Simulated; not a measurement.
Li₂ICl, ordered on the rocksalt lattice (R-3m) with 4 atoms a cell, relaxed with r2SCAN. Cl has 6 Li at 2.70 Å; I has 6 Li at 2.92 Å; Li has 3 Cl at 2.70 Å and 3 I at 2.92 Å.

Space group R-3m:H (No. 166). a = 3.982 Å, b = 3.982 Å, c = 19.273 Å, α = 90.00°, β = 90.00°, γ = 120.00°
```tsv
atom	site	symmetry	x	y	z
Cl	3a	-3m	0.0000	0.0000	0.0000
I	3b	-3m	0.3333	0.6667	0.1667
Li	6c	3m	0.0000	0.0000	0.2602
```

4 runs of the program on this cell differ in the functional (and in the settings that go with it). Levels are in eV from each run's valence top; v1 is the last filled band, c1 the first empty one.

Run A, mean stress 0.0 GPa (compression positive):
```
point     v5     v3     v1    c1    c2    c3
    Γ  -2.59  -1.20   0.00  4.06  5.84  7.17
    T  -2.59  -2.53  -0.02  4.95  6.30  8.18
   H₂  -3.70  -2.41  -1.45  5.70  6.31  7.12
```

Run B, mean stress -0.2 GPa (compression positive):
```
point     v5     v3     v1    c1    c2    c3
    Γ  -2.79  -1.29   0.00  4.39  6.03  7.58
    T  -2.78  -2.67  -0.02  5.33  6.49  8.60
   H₂  -3.97  -2.56  -1.51  6.06  6.70  7.53
```

Run C, mean stress +0.2 GPa (compression positive):
```
point     v5     v3     v1    c1    c2    c3
    Γ  -2.45  -1.15   0.00  3.40  4.99  6.48
    T  -2.50  -2.45  -0.02  4.29  5.44  7.44
   H₂  -3.58  -2.38  -1.40  5.05  5.66  6.44
```

Run D, mean stress -0.3 GPa (compression positive):
```
point     v5     v3     v1    c1    c2    c3
    Γ  -2.82  -1.31   0.00  5.07  6.71  8.30
    T  -2.82  -2.71  -0.02  6.02  7.18  9.32
   H₂  -4.03  -2.61  -1.53  6.76  7.41  8.25
```

**Question.** Match the runs to PBE, r2SCAN, HSE06, PBE0.

**Answer.** A is r2SCAN, B is HSE06, C is PBE, D is PBE0. In order of the gap: PBE 3.40, r2SCAN 4.06, HSE06 4.39, PBE0 5.07 eV.

No spin polarisation. The prototype was imposed, so other structures may be more stable.

No spin-orbit coupling is included; it can move band edges with weight on the heavy atoms by tenths of an eV.

The stress of a hybrid is loosely converged in these runs.

Wall time of the runs with 4 atoms in the input: PBE band structure, 15 s; r2SCAN single point, 24 s; PBE relaxation, 63 s; r2SCAN relaxation, 74 s; PBE0 single point, 11 min; HSE06 single point, 11 min. They ran on 2 threads (processor not recorded). Launch command: `dft run input.yaml --threads 2 --pin off --max-ram 2211MiB --backend cpu --events-out ev --progress --plain --runs-dir out`. Each time covers all that its run computed. The program was a development build.
